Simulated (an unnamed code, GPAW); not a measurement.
## A script for Zn4Se3S (GLLB-SC)

These are simulated results from GPAW 26.7.0, not measurements. The cell was built from a prototype and was relaxed with r2SCAN in plane waves (unnamed code). It may be hypothetical. All runs are without spin polarisation.

It is cubic, P-43m (No. 215); conventional cell a = 5.596 Å, 21.90 Å³ an atom. S is surrounded by 4 Zn at 2.36 Å; Zn is surrounded by 1 S at 2.36 Å and 3 Se at 2.44 Å; Se is surrounded by 4 Zn at 2.44 Å.

GLLB-SC is a model potential. Its fundamental gap is the Kohn-Sham gap plus a derivative discontinuity, which the script evaluates at the band edges among the listed k points. Its total energy isn't variational and serves nothing here.

run.py reads:

```python
import json
from ase import Atoms
from gpaw import GPAW, PW, FermiDirac

atoms = Atoms(['S', 'Zn', 'Se', 'Zn', 'Se', 'Zn', 'Se', 'Zn'],
              cell=[[5.59567304, 0.0, 0.0], [0.0, 5.59567304, 0.0], [0.0, 0.0, 5.59567304]],
              scaled_positions=[[0.0, 0.0, 0.0], [0.756476408, 0.756476408, 0.756476408], [0.5, 0.5, 0.0], [0.243523592, 0.243523592, 0.756476408], [0.5, 0.0, 0.5], [0.243523592, 0.756476408, 0.243523592], [0.0, 0.5, 0.5], [0.756476408, 0.243523592, 0.243523592]],
              pbc=True)
calc = GPAW(mode=PW(400), xc='GLLBSC', kpts={'size': (4, 4, 4), 'gamma': True},
            occupations=FermiDirac(0.02), maxiter=100, legacy_gpaw=True, txt='gpaw.txt')
atoms.calc = calc
res = {'energy': atoms.get_potential_energy(force_consistent=True)}
res['electrons'] = calc.get_number_of_electrons()
res['k'] = calc.get_ibz_k_points().tolist()
res['levels'] = [calc.get_eigenvalues(kpt=i).tolist() for i in range(len(res['k']))]
points = [[0.0, 0.0, 0.0], [0.0, 0.5, 0.0], [0.5, 0.5, 0.0], [0.5, 0.5, 0.5]]
bands = calc.fixed_density(kpts=points, symmetry='off', nbands=round(res['electrons']) // 2 + 6, convergence={'bands': -2}, txt='bands.txt')
res['points'] = [bands.get_eigenvalues(kpt=i).tolist() for i in range(len(points))]
homo, lumo = bands.get_homo_lumo()
potential = calc.hamiltonian.xc.response.calculate_discontinuity_potential(homo, lumo)
res['discontinuity'] = bands.hamiltonian.xc.response.calculate_discontinuity(potential)
json.dump(res, open('results.json', 'w'))
print('free energy (eV):', round(res['energy'], 5))
```

Command: `python run.py`.

The log gpaw.txt, trimmed of paths, versions and times, then the last line on the terminal. An iter line gives the energy in eV and the logarithms of the changes of orbitals (plane waves alone) and density (c: converged):

```
___ ___ ___ _ _ _
 |   |   |_  | | | |

 | | | | | . | | | |

 |__ |  _|___|_____|  26.7.0
 |___|_|

Input parameters:
  kpts: {gamma: True,
         size: (4, 4, 4)}
  maxiter: 100
  mode: {ecut: 400.0,
         name: pw}
  occupations: {fixmagmom: False,
                name: fermi-dirac,
                width: 0.02}
  xc: GLLBSC

System changes: positions, numbers, cell, pbc, initial_charges, initial_magmoms

Initialize ...

species:
  S:
    name:    Sulfur
    Z:       16.0
    valence: 6
    core:    10
    charge:  0.0  # [|e|]
    compensation charges:
      type: gauss
      rc: 0.24  # [Å]
      lmax: 2
    cutoffs:
      filter: 1.77  # [Å]
      core: 1.66  # [Å]
    projectors
    | kind |    occ | energy [eV] | rcut [Å] |

    |------|--------|-------------|----------|

    |   3s |  2.000 |     -20.260 |    0.974 |

    |   3p |  4.000 |     -10.120 |    0.979 |

    |    s |        |       6.952 |    0.974 |

    |    p |        |      17.091 |    0.979 |

    |    d |        |       0.000 |    0.900 |

    Using partial waves for S as LCAO basis

  Zn:
    name:    Zinc
    Z:       30.0
    valence: 12
    core:    18
    charge:  0.0  # [|e|]
    compensation charges:
      type: gauss
      rc: 0.37  # [Å]
      lmax: 2
    cutoffs:
      filter: 2.14  # [Å]
      core: 2.23  # [Å]
    projectors
    | kind |    occ | energy [eV] | rcut [Å] |

    |------|--------|-------------|----------|

    |   4s |  2.000 |      -8.797 |    1.286 |

    |   4p |  0.000 |      -3.452 |    1.270 |

    |   3d | 10.000 |     -13.837 |    1.180 |

    |    s |        |      18.415 |    1.286 |

    |    p |        |      23.759 |    1.270 |

    |    d |        |      13.374 |    1.180 |

    Using partial waves for Zn as LCAO basis

  Se:
    name:    Selenium
    Z:       34.0
    valence: 6
    core:    28
    charge:  0.0  # [|e|]
    compensation charges:
      type: gauss
      rc: 0.27  # [Å]
      lmax: 2
    cutoffs:
      filter: 1.77  # [Å]
      core: 2.61  # [Å]
    projectors
    | kind |    occ | energy [eV] | rcut [Å] |

    |------|--------|-------------|----------|

    |   4s |  2.000 |     -19.929 |    0.847 |

    |   4p |  4.000 |      -9.440 |    1.005 |

    |    s |        |       7.282 |    0.847 |

    |    p |        |      17.771 |    1.005 |

    |    d |        |       0.000 |    0.847 |

    Using partial waves for Se as LCAO basis

Reference energy: -404301.693034  # eV

Spin-paired calculation

Convergence criteria:
 Maximum [total energy] change in last 3 cyles: 0.0005 eV / valence electron
 Maximum integral of absolute [dens]ity change: 0.0001 electrons / valence electron
 Maximum integral of absolute [eigenst]ate change: 4e-08 eV^2 / valence electron
 Maximum number of scf [iter]ations: 100
 (Square brackets indicate name in SCF output, whereas a 'c' in
 the SCF output indicates the quantity has converged.)

Symmetries present (total): 24

  ( 1  0  0)  ( 1  0  0)  ( 1  0  0)  ( 1  0  0)  ( 0  1  0)  ( 0  1  0)
  ( 0  1  0)  ( 0  0  1)  ( 0  0 -1)  ( 0 -1  0)  ( 1  0  0)  ( 0  0  1)
  ( 0  0  1)  ( 0  1  0)  ( 0 -1  0)  ( 0  0 -1)  ( 0  0  1)  ( 1  0  0)

  ( 0  1  0)  ( 0  1  0)  ( 0  0  1)  ( 0  0  1)  ( 0  0  1)  ( 0  0  1)
[... 12 lines left out ...]
10 k-points in the irreducible part of the Brillouin zone
       k-points in crystal coordinates                weights
   0:     0.00000000    0.00000000    0.00000000          1/64
   1:     0.25000000    0.00000000    0.00000000          6/64
   2:     0.25000000    0.25000000    0.00000000         12/64
   3:     0.25000000    0.25000000    0.25000000          8/64
   4:     0.50000000    0.00000000    0.00000000          3/64
   5:     0.50000000    0.25000000    0.00000000         12/64
   6:     0.50000000    0.25000000    0.25000000         12/64
   7:     0.50000000    0.50000000    0.00000000          3/64
   8:     0.50000000    0.50000000    0.25000000          6/64
   9:     0.50000000    0.50000000    0.50000000          1/64

Wave functions: Plane wave expansion
  Cutoff energy: 400.000 eV
  Number of coefficients (min, max): 3168, 3218
  Pulay-stress correction: 0.000000 eV/Ang^3 (de/decut=0.000000)
  Using FFTW library
  ScaLapack parameters: grid=1x1, blocksize=None
  Wavefunction extrapolation:
    Improved wavefunction reuse through dual PAW basis

Occupation numbers: Fermi-Dirac:
  width: 0.0200  # eV

Eigensolver
   Davidson(niter=2)

Densities:
  Coarse grid: 27*27*27 grid
  Fine grid: 54*54*54 grid
  Total Charge: 0.000000

Density mixing:
  Method: separate
  Backend: msr1
  Linear mixing parameter: 0.05
  old densities: 10
  Width of damping distribution: 1.1
  Damping of long wavelength oscillations: 20

Hamiltonian:
  XC and Coulomb potentials evaluated on a 54*54*54 grid
  Using the GLLBSC Exchange-Correlation functional
  External potential:
    NoExternalPotential

XC parameters: GLLBSC functional being used consists of
  -----------------------------------------------------------------------
  | Weight | Module     | Description                                   |

  -----------------------------------------------------------------------
  |  1.000 | SCREENING  | GGA_X_PBE_SOL with 2 nearest neighbor stencil |

  |  1.000 | RESPONSE   | eps=0.0500 eV                                 |

  |  1.000 | XC         | GGA_C_PBE_SOL with 2 nearest neighbor stencil |

  -----------------------------------------------------------------------

Total number of cores used: 1

Number of atoms: 8
Number of atomic orbitals: 52
Number of bands in calculation: 48
Number of valence electrons: 72
Bands to converge: occupied

... initialized

Initializing position-dependent things.

Density initialized from atomic densities
Creating initial wave functions:
  48 bands from LCAO basis set

    .-------------.
   /|             |

  / |         Zn  |

 *  |             |

 |  |Zn           |

 |Se|             |

 |  |  Zn         |

 |  .---Se--------.
 | /        Zn   /
 |/      Se     /
 S-------------*
Positions:
   0 S      0.000000    0.000000    0.000000    ( 0.0000,  0.0000,  0.0000)
   1 Zn     4.232995    4.232995    4.232995    ( 0.0000,  0.0000,  0.0000)
   2 Se     2.797837    2.797837    0.000000    ( 0.0000,  0.0000,  0.0000)
   3 Zn     1.362678    1.362678    4.232995    ( 0.0000,  0.0000,  0.0000)
   4 Se     2.797837    0.000000    2.797837    ( 0.0000,  0.0000,  0.0000)
   5 Zn     1.362678    4.232995    1.362678    ( 0.0000,  0.0000,  0.0000)
   6 Se     0.000000    2.797837    2.797837    ( 0.0000,  0.0000,  0.0000)
   7 Zn     4.232995    1.362678    1.362678    ( 0.0000,  0.0000,  0.0000)

Unit cell:
           periodic     x           y           z      points  spacing
  1. axis:    yes    5.595673    0.000000    0.000000    27     0.2072
  2. axis:    yes    0.000000    5.595673    0.000000    27     0.2072
  3. axis:    yes    0.000000    0.000000    5.595673    27     0.2072

  Lengths:   5.595673   5.595673   5.595673
  Angles:   90.000000  90.000000  90.000000

Effective grid spacing dv^(1/3) = 0.2072

iter:   1   -28.688288
iter:   2   -29.819726   -1.01  -1.27
iter:   3   -28.069596   -2.22  -1.15
iter:   4   -25.923269   -1.70  -1.42
iter:   5   -25.854835   -2.63  -1.47
iter:   6   -25.672086   -3.65  -1.66
iter:   7   -25.789992   -3.81  -1.62
iter:   8   -25.793970   -5.01  -1.69
iter:   9   -25.879530   -3.85  -1.71
iter:  10   -25.998188   -3.48  -1.81
iter:  11   -26.239322   -3.28  -1.88
iter:  12   -26.563974   -3.25  -2.17
iter:  13   -26.550887   -4.55  -3.20
iter:  14   -26.543099c  -5.74  -3.49
iter:  15   -26.539754c  -6.67  -4.22c
iter:  16   -26.540719c  -7.40c -4.31c

Converged after 16 iterations.

Energy contributions relative to reference atoms: (reference = -404301.693034)

Kinetic:       +208.108237
Potential:     -188.874164
External:        +0.000000
XC:             -46.998714
Entropy (-ST):   +0.000000
Local:           +1.223921
SIC:             +0.000000
--------------------------
Free energy:    -26.540719
Extrapolated:   -26.540719

GLLBSC response reference energy: 2.51304 eV (from HOMO)

Showing only first 2 kpts
 Kpt  Band  Eigenvalues  Occupancy
  0    34      2.51272    2.00000
  0    35      2.51272    2.00000
  0    36      4.32891    0.00000
  0    37      5.85932    0.00000

  1    34      2.11334    2.00000
  1    35      2.11334    2.00000
  1    36      5.58210    0.00000
  1    37      6.15679    0.00000

Fermi level: 3.51558

Gap: 1.816 eV
Transition (v -> c):
  (s=0, k=0, n=35, [0.00, 0.00, 0.00]) -> (s=0, k=0, n=36, [0.00, 0.00, 0.00])
No difference between direct/indirect transitions

free energy (eV): -26.54072
```

The gap in the log is over the mesh alone; results.json adds the listed points. GLLB-SC gives a gap of 2.55 eV (1.816 eV Kohn-Sham over the listed points plus 0.734 eV discontinuity). On the same cell, plane-wave PBE (unnamed code, 6×6×6 k points and the special points) gives a gap of 1.45 eV and r2SCAN a gap of 2.02 eV; on shared hosts these took about 29 and 60 core-seconds on the 8-atom cell. Semilocal gaps usually lie below measured ones.

The runs are scalar-relativistic, without spin-orbit coupling.
